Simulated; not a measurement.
# What a trial cell of BC₇ relaxes into

These are results of DFT PBE, scalar-relativistic, plane waves, PAW, not measurements. Cutoff 420 eV, Gaussian smearing, Γ-centred meshes. Cell and atoms relax first on a coarse mesh, the cell is then made exact in the group found at 0.06 to 0.08 Å, and last on a converged mesh; the steps can't lower the symmetry of their start. No spin polarisation.

This trial cell of BC₇ was written down by chemical analogy (P-6m2, No. 187). Its size is a guess.

```cif
data_structure
_symmetry_space_group_name_H-M 'P-6m2'
_symmetry_Int_Tables_number 187
_cell_length_a 5.1579
_cell_length_b 5.1579
_cell_length_c 3.6250
_cell_angle_alpha 90.000
_cell_angle_beta 90.000
_cell_angle_gamma 120.000
_cell_volume 83.52
loop_
_atom_site_label
_atom_site_type_symbol
_atom_site_symmetry_multiplicity
_atom_site_Wyckoff_symbol
_atom_site_fract_x
_atom_site_fract_y
_atom_site_fract_z
_atom_site_occupancy
B1 B 1 a 0.00000 0.00000 0.00000 1
C1 C 3 j 0.50000 0.00000 0.00000 1
C2 C 3 j 0.66666 0.83333 0.00000 1
C3 C 1 e 0.66667 0.33333 0.00000 1
```

The zero of energy is the elements' standard structures at the same level; no fitted shifts are applied.

Q: Where does the relaxation end?

A: The symmetry stays P-6m2 (No. 187). The volume per atom stays near 10.5 Å³. The shortest distance goes from 1.49 Å (B–C and C–C) to 1.42 Å (C–C). Conventional cell: a = 5.041 Å, c = 3.814 Å. B is surrounded by 3 C at 1.50 Å; around C on a site of symmetry mm2 lie 3 C at 1.42–1.47 Å; C on a second site of symmetry mm2 has 2 C at 1.42 Å and 1 B at 1.50 Å; around C on a site of symmetry -6m2 lie 3 C at 1.47 Å.

```cif
data_structure
_symmetry_space_group_name_H-M 'P 1'
_symmetry_Int_Tables_number 1
_cell_length_a 5.0408
_cell_length_b 5.0408
_cell_length_c 3.8140
_cell_angle_alpha 90.000
_cell_angle_beta 90.000
_cell_angle_gamma 120.000
_cell_volume 83.93
loop_
_atom_site_label
_atom_site_type_symbol
_atom_site_fract_x
_atom_site_fract_y
_atom_site_fract_z
_atom_site_occupancy
B1 B 0.00000 0.00000 0.00000 1
C1 C 0.49790 0.99580 0.00000 1
C2 C 0.65685 0.82843 0.00000 1
C3 C 0.00420 0.50210 0.00000 1
C4 C 0.17157 0.82843 0.00000 1
C5 C 0.17157 0.34315 0.00000 1
C6 C 0.49790 0.50210 0.00000 1
C7 C 0.66667 0.33333 0.00000 1
```

Q: How does it come out in energy, and is it a metal?

A:

- Energy over the elements: +0.16 eV/atom
- Gap on the 6×6×8 mesh of the 8-atom cell: 0 eV (a metal)

A positive value: parting into the elements would lower its energy.

The last run used Gaussian smearing of 0.10 eV. Weakly bound directions are ill-defined at this level, which has no dispersion term. An odd number of electrons in the primitive cell allows no gap without spin; a larger cell or a magnetic state could open one. The reference form of C is held partly by dispersion forces, which this level lacks. A later test with randomly moved atoms came back to the same energy, though modes that don't fit the test's cell weren't probed. Another cell of the same search, in P6/mmm, lies 31 meV/atom lower, so this cell isn't the stable form at this level.

Wall-clock times, where recorded: PBE single point (2 runs, 8 atoms), 14 s each; PBE cell relaxation (3 runs, 8 to 16 atoms), 11 to 22 s each. They ran on one thread of Arm Neoverse V2. Launch command: `dft run input.yaml --threads 1 --pin off --max-ram 2560MiB --backend cpu --events-out ev --progress --plain --runs-dir out`. This isn't a like-for-like benchmark. The hosts were shared with other jobs. The program was a development build.
